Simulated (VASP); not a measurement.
Input of a VASP 6.6.1 run:

Contents of INCAR:

```
SYSTEM = H
PREC     = Accurate       ! precision mode
ENCUT    = 520            ! plane-wave cutoff, eV
EDIFF    = 1E-7           ! SCF threshold, eV
ISMEAR   = 0              ! smearing method
SIGMA    = 0.01           ! smearing width, eV
LREAL    = .FALSE.        ! projectors in reciprocal space
LASPH    = .TRUE.         ! aspherical terms in the spheres
NELM     = 80             ! most SCF steps
ALGO     = Normal         ! electronic algorithm
ISIF     = 2              ! what is computed and relaxed
LWAVE    = .FALSE.        ! write WAVECAR
LCHARG   = .FALSE.        ! write CHGCAR
GGA      = PE             ! functional
IBRION   = 2              ! ionic algorithm
NSW      = 40             ! ionic steps
EDIFFG   = -0.02          ! ionic threshold
```

KPOINTS

```
regular mesh
0
G
  1 1 1
  0 0 0
```

Contents of POSCAR:

```
H
1.0
    9.0000000000      0.0000000000      0.0000000000
    0.0000000000      9.6000000000      0.0000000000
    0.0000000000      0.0000000000     10.2000000000
H
2
Direct
    0.5000000000      0.5000000000      0.5362745100
    0.5000000000      0.5000000000      0.4637254900
```

Potentials or basis: VASP PAW PBE potentials, release 64 (H).

Launch:

```console
$ cat potpaw_PBE.64/H/POTCAR > POTCAR
$ mpirun -np 1 vasp_gam > vasp.out
```

Q: Estimate the gap between the frontier levels.

A: 10.12 eV.

Q: What does it give for the energy gained by relaxing?

A: 0.9 meV/atom.

Final structure:
```
CELL_PARAMETERS angstrom
9.00000 0.00000 0.00000
0.00000 9.60000 0.00000
0.00000 0.00000 10.20000
ATOMIC_POSITIONS crystal
H 0.50000 0.50000 0.53676
H 0.50000 0.50000 0.46324
```

Expect the measured gap to be larger: semilocal functionals such as PBE lack the derivative discontinuity.

The PBE relaxation behind this (2 atoms in its input) needed 47 s of wall time on one MPI rank of Intel Xeon 6975P-C (Granite Rapids). The host was shared, so the time is rough.
